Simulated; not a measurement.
# Structure relaxation of ScAs3

Theory: DFT PBE, scalar-relativistic, plane waves, PAW.

The start puts ScAs3 on the Li3N structure type (P6/mmm, No. 191), with Sc in place of N, As in place of Li, at a guessed volume.

Input of the last, converged step (default PAW datasets):

```yaml
crystal:
  lattice:
    - [4.8752037631, 0.0, 0.0]
    - [-2.4376018816, 4.2220503075, 0.0]
    - [0.0, 0.0, 5.1418200092]
  atoms:
    - { symbol: Sc, position: [0.0, 0.0, 0.0] }
    - { symbol: As, position: [0.0, 0.0, 0.5] }
    - { symbol: As, position: [0.3333333333, 0.6666666667, 0.0] }
    - { symbol: As, position: [0.6666666667, 0.3333333333, 0.0] }
basis:
  ecutwfc: 420
kpoints:
  mp_grid: { grid: [12, 12, 10] }
hamiltonian:
  xc: pbe
scf:
  occupations: { method: gaussian, width: 0.1 }
output:
  forces: true
  stress: true
  eigenvalues: true
relax:
  adjacent_minimum: "off"
  f_tol: 0.01
  max_steps: 80
  cell: { stress_tol: 0.05 }
```

Launched as:

```bash
dft run input.yaml --threads 1 --pin off --max-ram 2560MiB --backend cpu --events-out ev --progress --plain --runs-dir out
```

It took 96 s on 1 thread of Arm Neoverse V1 (shared host), peak memory 0.58 GiB.

The program printed at the end:

```
SCF converged after 5 iterations
Free energy (F): -16703.568496 eV
Harris-Foulkes:  -16703.568496 eV  (|F-HF|=7.28e-12)
Internal energy: -16703.552776 eV  (E = F + TS)
E sigma→0 (E₀):  -16703.560636 eV
Entropy (-TS):   -0.015719 eV (-3.930 meV/atom)
Fermi energy:    7.235138 eV
--- Per-component energies (eV) ---
  E_band       = -1010.717256
  E_kinetic    = 568.125094
  E_local      = -7070.064193  (includes V_loc(G=0)·N_el)
  E_nonlocal   = -1930.496160
  E_hartree    = 3601.387410
  E_xc         = -340.568901
  E_vxc        = -364.785757  (∫ρ·V_xc dr)
  E_paw        = -6458.718504  (= ΣΔE_a)
  E_vpaw       = 583.728984  (= ΣTr[D̂ρ^β])
  E_aug_tail   = 0.000032  (compensation charges beyond the density's cutoff)
  E_ewald      = -5073.217554
  E_smearing   = -0.015719  (= −TS)
  E_closure    =  0.000000  (closes the sum)
  Σ components = -16703.568496   (vs F -16703.568496, Δ=0.00e0)
--- Forces (eV/Å), atoms counted from 1 ---
  atom   1  Sc     0.00000000     0.00000000     0.00000000
  atom   2  As     0.00000000     0.00000000     0.00000000
  atom   3  As     0.00000000     0.00000000     0.00000000
  atom   4  As     0.00000000     0.00000000     0.00000000
  max |Σ_I F_I| component: 4.63e-18 eV/Å
--- Stress (GPa, compression-positive) ---
       -0.001418       0.000000       0.000000
        0.000000      -0.001418       0.000000
        0.000000       0.000000       0.003279
  P = ⅓ Tr σ = 0.0001 GPa (0.001 kbar)
--- Relaxed structure (3 steps of the walk, 3 accepted, 1 SCFs on fresh bases) ---
  F+E_penalty+E_count = -16703.56849556 eV   max|allowed force component| = 4.973e-17 eV/Å   (the final SCF, on the basis selected at the relaxed cell)
  cell:  # Å, volume = 106.1381 Å³
    - [4.880263, 0.000000, 0.000000]
    - [-2.440132, 4.226432, 0.000000]
    - [0.000000, 0.000000, 5.145815]
  atoms:
    - { symbol: Sc, position: [0.000000, 0.000000, 0.000000] }
    - { symbol: As, position: [0.000000, 0.000000, 0.5] }
    - { symbol: As, position: [0.333333, 0.666667, 0.000000] }
    - { symbol: As, position: [0.666667, 0.333333, 0.000000] }
```

Total energies depend on the potentials used, so only differences within one code and one set of settings carry meaning.

The result has space group P6/mmm (No. 191). Sc has 2 As at 2.57 Å and 6 As at 2.82 Å; around As on Wyckoff site b (1 atom of the primitive cell) lie 2 Sc at 2.57 Å; As on Wyckoff site c (2 atoms of the primitive cell) is coordinated by 3 As at 2.82 Å and 3 Sc at 2.82 Å.

Against the elements it lies at 0.16 eV/atom. The zero of energy is the elements' standard structures at the same level; no fitted shifts are applied.

The k mesh leaves about 4 meV/atom of noise in metals.

Symmetry constrained the relaxation, so the result can be a saddle point.